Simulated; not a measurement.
# Phonon dispersion of LiAg

All numbers below come from DFT PBE, scalar-relativistic, plane waves, PAW. Settings: 420 eV plane-wave cutoff, Γ-centred 8×8×8 mesh, Gaussian smearing of 0.10 eV. No spin polarisation. Phonons by linear response, acoustic sum rule imposed.

Relaxed structure:
```yaml
crystal:
  lattice:
    - [-3.17595, 3.17595, 3.17595]
    - [3.17595, -3.17595, 3.17595]
    - [3.17595, 3.17595, -3.17595]
  atoms:
    - { symbol: Li, position: [0.00002, 0.00002, 0.00002] }
    - { symbol: Li, position: [0.50000, 0.00000, 0.49998] }
    - { symbol: Li, position: [0.00000, 0.49998, 0.50000] }
    - { symbol: Li, position: [0.49998, 0.50000, 0.00000] }
    - { symbol: Ag, position: [0.50002, 0.50002, 0.50002] }
    - { symbol: Ag, position: [0.50000, 0.00000, 0.99998] }
    - { symbol: Ag, position: [0.00000, 0.99998, 0.50000] }
    - { symbol: Ag, position: [0.99998, 0.50000, 0.00000] }
```

The cell has the caesium chloride type, in a space group that the part of the Crystallography Open Database at hand lists for this formula; it was reached from a generator's guess. In a metal, frequencies and elastic constants depend on the k mesh and the smearing, soft modes and shear constants most. The q mesh is coarse, so values between its points are rough.

Force constants from linear response on a 2×2×2 q mesh.

(1) Is the structure dynamically stable on this mesh?

(2) Give the frequencies (cm⁻¹; i marks imaginary ones) at the irreducible q points, in fractions of the reciprocal vectors.

Results:

(1) Yes, on this mesh: no mode is imaginary.

(2)
```tsv
q	star	frequencies
0.000 0.000 0.000	1	0 0 0 44 44 44 44 44 44 88 88 88 277 277 277 312 312 312 332 332 332 332 332 332
0.000 0.000 -0.500	6	26 26 65 65 67 67 70 70 77 77 79 79 302 302 314 314 318 318 329 329 336 336 342 342
-0.500 -0.500 -0.500	1	82 82 82 82 82 82 82 82 82 85 85 85 306 306 306 306 306 306 353 353 353 360 360 360
```

Timing: the PBE phonon run behind this needed 22 min of wall time on 3 threads of Intel Xeon at 2.7 GHz, with a peak memory of 3.6 GiB. The command was `dft run input.yaml --threads 3 --pin off --max-ram 7680MiB --backend cpu --events-out ev --progress --plain --runs-dir out`. The host was shared, so the time is rough. The program was a development build.
